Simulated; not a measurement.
Method: DFT PBE, scalar-relativistic, plane waves, PAW. Settings: cutoff 420 eV, Γ-centred meshes spaced at most about 0.3 Å⁻¹, and about 0.25 Å⁻¹ or finer for metals (2π included), Gaussian smearing. No spin polarisation in the final relaxations.

These are static total energies at zero pressure.

Two relaxed structures of Zr2F3:

1.

```
Zr F
1.0
     3.53958    2.04358    2.01317
    -3.53958    2.04358    2.01317
     0.00000   -4.08715    2.01317
Zr F
2 3
Direct
  0.73518 0.73518 0.73518
  0.26482 0.26482 0.26482
  0.00000 0.00000 0.50000
  0.50000 0.00000 0.00000
  0.00000 0.50000 0.00000
```

2.

```
Zr F
1.0
     2.92762    1.69026    2.34662
    -2.92762    1.69026    2.34662
     0.00000   -3.38053    2.34662
Zr F
2 3
Direct
  0.26918 0.26918 0.26918
  0.73082 0.73082 0.73082
  0.00000 0.24975 0.75025
  0.75025 0.00000 0.24975
  0.24975 0.75025 0.00000
```

**Question.** Which would you expect to be lower, and how large is the difference?

**Answer.** Cell 2 is lower, by 59 meV/atom. Cell 1 has space group R-3m (No. 166), 17.5 Å³/atom and no gap on its mesh; cell 2 has space group R32 (No. 155), 13.9 Å³/atom and no gap. Counting F atoms around Zr (those within 1.25 times the shortest such distance or 1.15 times the sum of covalent radii, 1.27 where that leaves under three), cell 1 has Zr 3 and cell 2 has Zr 6. The denser one is the lower, and pressure would at first widen the difference. In cell 1, Zr has 3 F at 2.13 Å, 1 Zr at 2.84 Å and 1 Zr at 3.20 Å; around F lie 2 Zr at 2.13 Å. In cell 2, Zr has 6 F at 2.28–2.39 Å; F has 4 Zr at 2.28–2.39 Å and 4 F at 2.50–2.53 Å. Both come from invented guesses. A third cell relaxed alike, in P-3m1, lies 168 meV/atom below the lower of the two.

In R-3m, R32 an odd number of electrons in the primitive cell allows no gap without spin; a larger cell or a magnetic state could open one. A magnetic state wasn't ruled out in cells without spin, among them R-3m. Cells relaxed within their symmetry can be saddle points.

Cost: 3 of the runs behind this (PBE cell relaxation; inputs of 5 atoms) took 3.4 to 5.3 min of wall time each, on one thread of Intel Xeon at 2.5 GHz (Skylake/Cascade Lake). Launch command: `dft run input.yaml --threads 1 --pin off --max-ram 2560MiB --backend cpu --events-out ev --progress --plain --runs-dir out`. The hosts were shared, so the times are rough. The program was a development build.
